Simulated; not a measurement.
Level of theory: DFT PBE, scalar-relativistic, plane waves, PAW. Settings: cutoff 420 eV, Γ-centred meshes spaced at most about 0.3 Å⁻¹, and about 0.25 Å⁻¹ or finer for metals (2π included), Gaussian smearing. No spin polarisation.

All energies are static (0 K, no zero-point motion).

Compare these two cells of In₂P, each relaxed at this level.

A.

```
In P
1.0
     7.07677    0.00000    0.00000
    -3.53839    6.12866    0.00000
     0.00000    0.00000    6.96292
In P
6 3
Direct
  0.36029 0.26405 0.31453
  0.73595 0.09624 0.64786
  0.90376 0.63971 0.98119
  0.26405 0.36029 0.68547
  0.09624 0.73595 0.35214
  0.63971 0.90376 0.01881
  0.51745 0.00000 0.33333
  0.00000 0.51745 0.66667
  0.48256 0.48256 0.00000
```

B.

```
In P
1.0
     5.22790    0.00000    0.00000
    -2.61395    4.52749    0.00000
     0.00000    0.00000    3.03413
In P
2 1
Direct
  0.33333 0.66667 0.50000
  0.66667 0.33333 0.50000
  0.00000 0.00000 0.00000
```

Question: Which is lower in energy, and by how much?

Answer: A is lower, by 199 meV/atom. A has space group P3_121 (No. 152), 33.6 Å³/atom and no gap on its mesh; B has space group P6/mmm (No. 191), 23.9 Å³/atom and no gap. Counting P atoms around In (those within 1.25 times the shortest such distance or 1.15 times the sum of covalent radii; the shortest distance is added where it is long for a bond), A has In 2 and B has In 6 from 3.4 Å. The lower one is the more open, so pressure narrows the difference. Even the lower one lies +0.20 eV/atom against the reference forms of the elements (uncorrected), so neither is stable at this level. Both come from invented guesses.

In P3_121, P6/mmm an odd number of electrons in the primitive cell allows no gap without spin; a larger cell or a magnetic state could open one. Cells relaxed within their symmetry can be saddle points.
